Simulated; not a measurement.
Input

```yaml
crystal:
  lattice:
    - [-1.5096907167, 1.5096907167, 1.5096907167]
    - [1.5096907167, -1.5096907167, 1.5096907167]
    - [1.5096907167, 1.5096907167, -1.5096907167]
  atoms:
    - { symbol: Ir, position: [0.0, 0.0, 0.0] }
hamiltonian:
  xc: lda
  pseudopotentials:
    kind: paw
    paw:
      Ir: "pseudopotentials/Ir.paw"
basis:
  ecutwfc: 420
  fft_grid_basis: typed
kpoints:
  mp_grid: { grid: [16, 16, 16], shift: [0, 0, 0] }
magnetization:
  spin_polarized: false
scf:
  occupations: { method: fermi_dirac, width: 0.1 }
  lower_state_search: "off"
output:
  stress: true
```

Output

```
Warning: the record states the generating functional pbe (its physics header spells it `PBE`), which answers neither for hamiltonian.xc's functional nor for the lda family's — results may be inconsistent (PPs are generated against a specific XC)
Engine: dft, aarch64-unknown-linux-gnu
Pseudopotentials: kind: paw
Pseudopotential: Ir, paw, valence charge 17, recommended cutoff 420 eV (normal) 
Functional definition: SPW92
  exchange = slater_x
  correlation = pw_c
Crystal: 1 atoms, lattice volume = 13.763 Å³
Basis set: ecut = 420 eV, 249 PW (Γ)
Bands: 13, of which v1, the nominal top of the filled ones, is band 9 counted from 1 (8 counted from 0)
Symmetry: 48 space group operations
Space group: Im-3m (ITA 229), of the structure as read, at distance tolerance 2.4e-5 Å
k-points: 145 of 4096
Non-local potential: Ir, projectors of the file, l = 0: 3, l = 1: 2, l = 2: 2, l = 3: 1
PAW form: soft (Blöchl's): semilocal exchange-correlation on the pseudo side does not see the compensation charge
PAW frozen core: Ir, regenerated for the run's functional, and the local potential with it (the file was generated under x = pbe(κ = 0.804, μ = 0.2195149727645171), c = pbe(β = 0.06672455060314922))
PAW one-centre angular grid: Ir, 590 points (default); XC on 64 Gauss nodes
Initial density: superposition of atomic densities (neutral atoms: chi_scale 0, normalization atom), corrected by the library's trained network
Initial wavefunctions: pseudopotential atomic-orbital guess
Functional: x = slater, c = lda
SCF iter   1: F=—  HF=-11662.708337 eV  |F-HF|=—  |Δ(HF+E_count)|=         —  Δρ=6.16e-3  dr2=1.75e-3  ethr=1.77e-3  ⟨swp⟩=5.0  Hψ=9493  notcnv=0
SCF iter   2: F=—  HF=-11662.708081 eV  |F-HF|=—  |Δ(HF+E_count)|=   2.55e-4  Δρ=2.98e-3  dr2=2.25e-4  ethr=1.03e-5  ⟨swp⟩=2.1  Hψ=3568  notcnv=0
SCF iter   3: F=—  HF=-11662.708165 eV  |F-HF|=—  |Δ(HF+E_count)|=   8.38e-5  Δρ=1.09e-3  dr2=3.50e-5  ethr=1.32e-6  ⟨swp⟩=1.2  Hψ=2009  notcnv=0
SCF iter   4: F=—  HF=-11662.708175 eV  |F-HF|=—  |Δ(HF+E_count)|=   1.00e-5  Δρ=5.44e-5  dr2=1.04e-7  ethr=2.06e-7  ⟨swp⟩=1.9  Hψ=2487  notcnv=0
iter 5 did not close the SCF: its close was put off for the readings that it lacked (scf_convergence_deferred on its scf_iter line)
SCF iter   5: F=-11662.708175 eV  HF=-11662.708175 eV  |F-HF|=2.18e-11  |Δ(HF+E_count)|=   7.18e-9  Δρ=6.15e-6  dr2=1.14e-9  ethr=6.12e-10  ⟨swp⟩=1.9  Hψ=2298  notcnv=0
SCF iter   6: F=-11662.708175 eV  HF=-11662.708175 eV  |F-HF|=2.91e-11  |Δ(HF+E_count)|=  8.55e-11  Δρ=1.21e-6  dr2=6.01e-11  ethr=6.71e-12  ⟨swp⟩=1.3  Hψ=5274  notcnv=0
SCF 1 converged in 6 iterations: F = -11662.708175 eV  dr2 = 6.01e-11
SCF converged after 6 iterations
Free energy (F): -11662.708175 eV
Harris-Foulkes:  -11662.708175 eV  (|F-HF|=2.91e-11)
Internal energy: -11662.638301 eV  (E = F + TS)
E sigma→0 (E₀):  -11662.673238 eV
Entropy (-TS):   -0.069874 eV (-69.874 meV/atom)
Fermi energy:    26.106000 eV
--- Per-component energies (eV) ---
  E_band       = -72.709793
  E_kinetic    = 626.928285
  E_local      = -1043.024152  (includes V_loc(G=0)·N_el)
  E_nonlocal   = 80.789383
  E_hartree    = 401.248654
  E_xc         = -267.198861
  E_vxc        = -300.892251  (∫ρ·V_xc dr)
  E_paw        = -8953.885370  (= ΣΔE_a)
  E_vpaw       = -239.008520  (= ΣTr[D̂ρ^β])
  E_aug_tail   = 0.000051  (compensation charges beyond the density's cutoff)
  E_ewald      = -2507.907893
  E_core_change = 0.411602  (= ΣΔE_core)
  E_smearing   = -0.069874  (= −TS)
  E_closure    = -0.000000  (closes the sum)
  Σ components = -11662.708175   (vs F -11662.708175, Δ=0.00e0)
--- Stress (GPa, compression-positive) ---
       16.330692       0.000000       0.000000
        0.000000      16.330692       0.000000
       -0.000000      -0.000000      16.330692
  P = ⅓ Tr σ = 16.3307 GPa (163.307 kbar)
```

Cost: the run behind this took 0.86 s on 2 threads of Arm Neoverse V1. The host was shared, so the time is rough. The program was a development build.
